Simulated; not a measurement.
Level of theory: DFT, PBE, scalar-relativistic, no spin polarisation; plane waves to 420 eV with PAW datasets, 8×8×6 k-mesh, Gaussian smearing of 0.05 eV; PAW files: the program's generated set soft_2.

A crystal of composition YX, relaxed at this level of theory, gives this pattern between 10° and 80°.

Cu Kα1 powder pattern (kinematic, no thermal factors).
| 2θ (°) | relative intensity |
| --- | --- |
| 23.15 | 30 |
| 25.43 | 1 |
| 26.46 | 45 |
| 34.66 | 100 |
| 40.67 | 52 |
| 45.46 | 10 |
| 47.32 | 4 |
| 48.59 | 1 |
| 49.18 | 8 |
| 52.24 | 8 |
| 54.48 | 27 |
| 57.87 | 5 |
| 62.62 | 4 |
| 64.13 | 3 |
| 65.66 | 7 |
| 68.24 | 22 |
| 70.16 | 25 |
| 71.71 | 3 |
| 73.13 | 2 |
| 74.02 | 9 |
| 77.39 | 4 |

Which lattice and cell does the pattern come from?

Hexagonal, space group P6_3/mmc (No. 194), a = 4.433 Å, b = 4.433 Å, c = 6.999 Å, α = 90.00°, β = 90.00°, γ = 120.00°. The line positions fix the lattice at most, not the space group, and lines under 1 % of the strongest aren't listed; this is the group of the computed cell.

The calculation on YX, where X is one element, gave:

```
Band gap                                              : zero (metallic)
Density of states at the Fermi level                  : about 0.2 states/(eV·atom)
Bader charges                                         : Y 1.55; X -1.55 e
Formation energy from the elements (0 K, uncorrected) : -1.02 eV/atom
Bulk modulus (Birch–Murnaghan)                        : 53 GPa
```

Sites: Y on 2c, X on 2a.

Which element is X?
A. Sn
B. Sb
C. I
D. Te

B. X is Sb, so the compound is YSb.

This is a trial structure; measured cells of the compound in the Crystallography Open Database are in space group Fm-3m (rock salt).

No spin–orbit coupling, a notable omission for heavy elements.

Wall-clock times with 4 atoms in the input, where recorded: PBE fixed-volume relaxation (7 runs), 9.2 to 35 s each; PBE single point, 34 s. They ran on 2 threads of Arm Neoverse V2. Launch command: `dft run input.yaml --threads 2 --pin off --max-ram 2662MiB --backend cpu --events-out ev --progress --plain --runs-dir out`. The times give a sense of scale, and aren't a controlled comparison. The hosts were shared with other jobs. The program was a development build.
